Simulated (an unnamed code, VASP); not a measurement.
# SiHC: VASP beside the unnamed code

```
CELL_PARAMETERS angstrom
3.64393 0.00000 0.00000
-1.82196 3.15573 0.00000
0.00000 0.00000 3.19060
ATOMIC_POSITIONS crystal
Si 0.33333 0.66667 0.00000
H 0.00000 0.00000 0.50000
C 0.66667 0.33333 0.50000
```

Change from the starting cell: species swapped into the TmCuSi type (P-6m2, No. 187).

Alike in both runs: task relaxation of cell and atoms; functional PBE; k mesh 6 × 6 × 6; occupations gaussian, width 0.1 eV; no spin polarisation.

|  | VASP | unnamed code |
| --- | --- | --- |
| version | VASP 6.6.1 | unnamed code |
| potentials or method | VASP PAW PBE potentials, release 64 (Si, H, C) | scalar-relativistic, plane waves, PAW |
| plane-wave cutoff (eV) | 600 | 420 |
| valence electrons in the cell | 9 | 9 |

VASP gave:

| Quantity | Value |
| --- | --- |
| gap on the k mesh at the Fermi level, each at its own relaxed structure (eV) | none |
| relaxed volume (Å³/atom) | 6.96 |
| relaxed cell length with the largest relative difference (Å) | 2.927 |
| energy change over the relaxation (meV/atom) | -725 |

**Question.** What did the unnamed code give for the same quantities?

**Answer.** gap on the k mesh at the Fermi level, each at its own relaxed structure (eV): none; relaxed volume (Å³/atom): 6.93; relaxed cell length with the largest relative difference (Å): 2.923; energy change over the relaxation (meV/atom): -726.

A gap of «none» marks a metal or a gap that the smearing closes.

Caveats: the volume moved by over 15 % (VASP).

Cost of the runs:

|  | VASP | unnamed code |
| --- | --- | --- |
| wall time | not given | 17 s |
| run on | 1 core | 1 thread |
| processor | Intel Xeon 6975P-C (Granite Rapids) | Intel Xeon at 2.7 GHz |
| launch command | `mpirun -np 1 vasp_std > vasp.out` | `dft run input.yaml --threads 1 --pin off --max-ram 2560MiB --backend cpu --events-out ev --progress --plain --runs-dir out` |

Each time is that of a single run on a shared host, so it is rough. The unnamed code's time covers its whole relaxation, of 10 steps. The unnamed code was a development build.
